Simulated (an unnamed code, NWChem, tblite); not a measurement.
# Errors in the dipole moment

6 molecules of light elements (H to F); the dipole moment in D, computed less measured. Shapes, held fixed at every level: PBE0-D4/def2-TZVP. No vibrational averaging. Dipoles are compared by magnitude; molecules under 1 D, whose direction can flip, are left out. Programs: unnamed code, NWChem 7.3.0, tblite 0.8.0. Measured values: NIST CCCBDB.

Levels: A = GFN1-xTB; B = HF/def2-SVP; C = r2SCAN-D4/def2-TZVPP; D = B3LYP-D4/def2-TZVPP.

| molecule | measured | A | B | C | D |
| --- | --- | --- | --- | --- | --- |
| HF (hydrogen fluoride) | 1.82 | +0.57 | +0.17 | +0.02 | +0.03 |
| CHFO (formyl fluoride) | 2.02 | +0.77 | +0.44 | +0.02 | +0.07 |
| C2H5F (SMILES CCF) | 1.96 | +0.38 | +0.20 | -0.13 | -0.09 |
| C3H3NO (oxazole) | 1.50 | +0.20 | +0.02 | +0.07 | +0.06 |
| C3H6O (acetone) | 2.88 | +1.22 | +0.40 | +0.09 | +0.11 |
| C3H6O (propylene oxide) | 2.01 | +0.87 | +0.37 | -0.16 | -0.09 |

(1) Sum up the errors.

Answers

(1) 
```csv
level,kind,mean error,mean absolute error,worst case
GFN1-xTB,semi-empirical,+0.668,0.668,C3H6O (acetone)
HF/def2-SVP,Hartree–Fock,+0.267,0.267,CHFO
r2SCAN-D4/def2-TZVPP,meta-GGA,-0.015,0.082,C3H6O (propylene oxide)
B3LYP-D4/def2-TZVPP,global hybrid,+0.015,0.075,C3H6O (acetone)
```

On this set B3LYP-D4/def2-TZVPP has the smallest mean absolute error and GFN1-xTB the largest. GFN1-xTB is too high in 6 of 6; HF/def2-SVP is too high in 6 of 6; r2SCAN-D4/def2-TZVPP is too high in 4 of 6; B3LYP-D4/def2-TZVPP is too high in 4 of 6. The levels differ in basis as well as in method. The smallest two are near a tie. The set is small.

Time and hardware: 35 timed runs behind this, on 1 to 4 threads of various AMD EPYC, Arm Neoverse and Intel Xeon processors (where recorded). For example: PBE0-D4/def2-TZVP vibrational analysis in the unnamed code (6 runs), 1.2 s to 3.2 min each on 2 to 4 threads. Each time covers all that its run computed. Some hosts were shared with other jobs. The unnamed code was a development build.
